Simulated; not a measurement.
Is this Mo5W stable against decomposition?

The calculation used DFT PBE, scalar-relativistic, plane waves, PAW. Settings: cutoff 420 eV, Γ-centred meshes spaced at most about 0.3 Å⁻¹, and about 0.25 Å⁻¹ or finer for metals (2π included), Gaussian smearing. No spin polarisation.

The zero of energy is the elements' standard structures at the same level; no fitted shifts are applied.

These are static total energies at zero pressure. For metals, differences of a few meV/atom aren't resolved. These runs have no spin–orbit coupling, which can matter for W.

The competitors are the elements and 1 reference phase of this chemical system (from databases or known types: MoW), relaxed at the same level; other known phases may be missing.

The candidate was reached from: Mo and W ordered on fcc sites.

```yaml
crystal:
  lattice:
    - [3.16414, 0.00000, 0.00000]
    - [0.00000, 3.16414, 0.00000]
    - [0.00000, 0.00000, 9.49516]
  atoms:
    - { symbol: Mo, position: [0.00000, 0.00000, 0.66608] }
    - { symbol: Mo, position: [0.50000, 0.50000, 0.83288] }
    - { symbol: Mo, position: [0.50000, 0.50000, 0.16712] }
    - { symbol: Mo, position: [0.00000, 0.00000, 0.33392] }
    - { symbol: Mo, position: [0.50000, 0.50000, 0.50000] }
    - { symbol: W, position: [0.00000, 0.00000, 0.00000] }
```

Task: Is it stable, and against what?

Result: Too close to call. Its formation energy is -0.003 eV/atom. The lowest competing mixture at this composition is this:

```csv
phase,space group,source,share of atoms,ΔE_f (eV/atom)
Mo,-,element,0.6667,0.000
MoW,Cmmm (No. 65),Materials Project,0.3333,-0.002
```

The mixture lies at -0.001 eV/atom, and the candidate lies level with it within the noise. The candidate matches no cell in the subsets of the Crystallography Open Database and the Materials Project at hand. Checks: no imaginary mode on a 2×2×1 q mesh.
